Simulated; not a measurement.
# BeZnO2: the band gap up the ladder of functionals

An exercise on one series of results from a longer session: the logs are not shown, and one member is left open.

The runs shown are made with an electronic-structure code. PAW datasets, plane waves. (Calculated; spin-unpolarised; the phase may be known or hypothetical.)

## The structure to begin with

The cell was relaxed beforehand with r2SCAN.

Space group P3m1 (No. 156), trigonal; a = 2.933 Å, c = 4.954 Å in the conventional setting, 9.23 Å³ an atom. Near Be stand 4 O at 1.58–1.77 Å; near Zn stand 4 O at 1.92–1.94 Å; near O stand 1 Be at 1.58 Å and 3 Zn at 1.92 Å; near O stand 3 Be at 1.77 Å and 1 Zn at 1.94 Å.

Structure file:

```
Be Zn O
1.0
     2.93292    0.00000    0.00000
    -1.46646    2.53998    0.00000
     0.00000    0.00000    4.95392
Be Zn O
1 1 2
Direct
  0.33333 0.66667 0.00886
  0.66667 0.33333 0.51026
  0.33333 0.66667 0.32857
  0.66667 0.33333 0.90230
```

The first run:

The input, input.yaml:

```yaml
crystal:
  lattice:
    - [2.9329161421, 0.0, 0.0]
    - [-1.466458071, 2.5399798862, 0.0]
    - [0.0, 0.0, 4.9539159733]
  atoms:
    - { symbol: Be, position: [0.3333333333, 0.6666666667, 0.0088623103] }
    - { symbol: Zn, position: [0.6666666667, 0.3333333333, 0.5102631527] }
    - { symbol: O, position: [0.3333333333, 0.6666666667, 0.3285717376] }
    - { symbol: O, position: [0.6666666667, 0.3333333333, 0.9023027994] }
kpoints:
  mp_grid: { grid: [12, 12, 6] }
  band_path:
    path:
      - [[0.0, 0.0, 0.0], [0.5, 5.944506222423e-18, 4.605436755394e-34], [0.3333333333333, 0.3333333333333, -2.94560603277e-34], [0.0, 0.0, 0.0], [3.363721040995e-51, -1.935796739072e-50, 0.5], [0.5, 5.944506222423e-18, 0.5], [0.3333333333333, 0.3333333333333, 0.5], [3.363721040995e-51, -1.935796739072e-50, 0.5]]
      - [[0.5, 5.944506222423e-18, 0.5], [0.5, 5.944506222423e-18, 4.605436755394e-34]]
      - [[0.3333333333333, 0.3333333333333, 0.5], [0.3333333333333, 0.3333333333333, -2.94560603277e-34]]
    npoints: 10
hamiltonian:
  xc: pbe
scf:
  occupations: { method: fermi_dirac, width: 0.02 }
  n_extra_bands: 5
output:
  forces: true
  stress: true
  eigenvalues: true
```

The run is started by

```sh
$ dft run input.yaml --threads 2 --pin off --max-ram 2211MiB --backend cpu --events-out ev --progress --plain --runs-dir out
```

Among the steps run: Band structure with PBE; r2SCAN at the same geometry; Single point with HSE06; PBE0 at the same geometry.

One of the session's tables, all rows but one given; the rest of the session is left out.

| level | gap (eV) |
| --- | --- |
| PBE | ? |
| r2SCAN | 2.81 |
| HSE06 | 4.06 |
| PBE0 | 4.79 |

Estimate the missing values for PBE.

As computed: gap (eV): 2.30. In the column «gap (eV)» it is the lowest.

Meshes: PBE 12×12×6, r2SCAN 12×12×6, HSE06 9×9×4, PBE0 9×9×4

Against HSE06, PBE is short by 1.76 eV, at 57 % of it, and r2SCAN 69 %. PBE0 lies 0.73 eV above HSE06, which differs from it by screening the long-range exchange.

Caveats from the session: Warnings in the runs' records: stress scf threshold loose, stress exchange threshold loose.

Wall times with 4 atoms in the input: PBE band structure, 5.6 s; r2SCAN single point, 11 s; PBE0 single point, 1.9 min; HSE06 single point, 1.9 min. They ran on 2 threads of Arm Neoverse V1. This isn't a like-for-like benchmark. The hosts were shared with other jobs. The program was a development build.
